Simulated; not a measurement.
The elements of this relaxed trial crystal are hidden behind letters.

```
lattice vectors (Å)
   3.2030   -4.5058    0.0000
   3.2030    4.5058    0.0000
   0.0000    0.0000    3.1451
fractional positions
X 0.0000 0.0000 0.5000
X 0.0000 0.5000 0.0000
X 0.5000 0.0000 0.0000
Z 0.5000 0.5000 0.5000
Q 0.2760 0.2760 0.0000
Q 0.2628 0.7372 0.5000
Q 0.7240 0.7240 0.0000
Q 0.7372 0.2628 0.5000
```

All numbers below come from DFT PBE, scalar-relativistic, plane waves, PAW. Plane waves to 420 eV, a 6×6×10 mesh through Γ for the 8-atom cell and 0.10 eV Gaussian smearing; no spin polarisation.

* Space group: Cmmm (No. 65)
* Conventional cell: a = 6.406 Å, b = 9.012 Å, c = 3.145 Å
* Volume per atom: 11.35 Å³
* Density: 6.52 g/cm³
* Formation energy: −1.44 eV/atom
* Gap on the 6×6×10 mesh of the 8-atom cell: 0 eV (a metal)

Energies are uncorrected and count from the elements' standard states at the same level.

Problem. X is a d-block element of period 5, Z is a p-block element of period 3 and Q is a p-block element of period 2. Which elements are they?

Solution. X = Zr, Z = Al, Q = N, so the formula is Zr3AlN4. Density times volume gives a mean mass of 6.52 × 11.35/1.6605 = 44.6 u per atom, and this set has 44.6 u. Zr on a site of symmetry mmm has 6 N at 2.37 Å, 10 Zr at 3.15–3.18 Å and 2 Al at 3.20 Å; around Al lie 6 N at 2.13–2.14 Å, 2 Al at 3.15 Å and 10 Zr at 3.18–3.20 Å; N on a site of symmetry 2mm has 2 Al at 2.13 Å and 4 Zr at 2.26–2.37 Å; 2 more sites not described. Other sets within the hints have nearly the same mass, so mass alone doesn't settle it; this one was computed.

A structure relaxed within its symmetry needn't be a true minimum. Another cell of the same search, in R-3m, lies 36 meV/atom lower, so this cell isn't the stable form at this level.

Wall-clock times with 8 atoms in the input, where recorded: PBE single point, 11 s; PBE cell relaxation (3 runs), 13 to 67 s each. They ran on one thread of Intel Xeon 6975P-C (Granite Rapids). Launch command: `dft run input.yaml --threads 1 --pin off --max-ram 2560MiB --backend cpu --events-out ev --progress --plain --runs-dir out`. Each time covers all that its run computed. The hosts were shared, and the program was a development build.
